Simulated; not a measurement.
**SnS under strain — ³³S NMR of the central transition**

Cell: a COD entry, relaxed with PBE at fixed cell and then changed (z compressed by 3 %, ions relaxed).

```yaml
crystal:
  lattice:
    - [0.00000, 2.90000, 2.81300]
    - [2.90000, 0.00000, 2.81300]
    - [2.90000, 2.90000, 0.00000]
  atoms:
    - { symbol: Sn, position: [0.50000, 0.50000, 0.50000] }
    - { symbol: S, position: [0.00000, 0.00000, 0.00000] }
```

Atoms are numbered from 1 in the order listed; like atoms form one site, named after its first atom.

Method: Kohn–Sham DFT, PBE, plane waves and PAW, scalar-relativistic, 420 eV cutoff, Γ-centred 13×13×13 k-points, Fermi–Dirac smearing 0.02 eV.

³³S has I = 3/2 and Q = -69.40 mb (Pyykkö 2018); at 11.7 T its Larmor frequency is ν₀ = 38.3 MHz. Only the quadrupole interaction is simulated: positions count from each site's isotropic chemical shift, and J coupling is left out, as are shift anisotropy and dipolar coupling, which fast spinning averages.

Problem. Give C_Q, η, the quadrupolar product P_Q = |C_Q|(1 + η²/3)^½, the second-order isotropic shift and the breadth of the pattern (fast magic-angle spinning) for each S site.

Solution. 

```json
{"site": "S", "first shell": "6 Sn at 2.81–2.90 Å", "C_Q (MHz)": "0.438", "η": "0.00", "P_Q (MHz)": "0.438", "δ_QIS (ppm)": "-3.27", "breadth (kHz)": "0.269"}
```

δ_QIS = −(ν_Q²/30ν₀²)[I(I+1) − 3/4](1 + η²/3) × 10⁶ ppm with ν_Q = 3|C_Q|/[2I(2I−1)]; it falls as 1/B₀² in ppm, and the breadth as 1/B₀ in kHz.

An axis of threefold or higher order runs through S, so V_zz lies along it and η is zero.

Without spin–orbit coupling (the program notes it for Sn) the gradients can shift by some per cent, and by up to a factor of two, as the program warns. With a gap of 0.3 eV on this mesh, the gradients can still move by some per cent as the k-mesh gets denser.

Cost: the run behind this (2 atoms in its input) took 9 s of wall time on one thread of Intel Xeon Platinum 8488C (Sapphire Rapids), with a peak memory of 0.53 GiB. The command was `dft run input.yaml --threads 1 --pin off --max-ram 3072MiB --backend cpu --events-out ev --progress --plain --runs-dir out`. The host was shared, so the time is rough. The program was a development build.
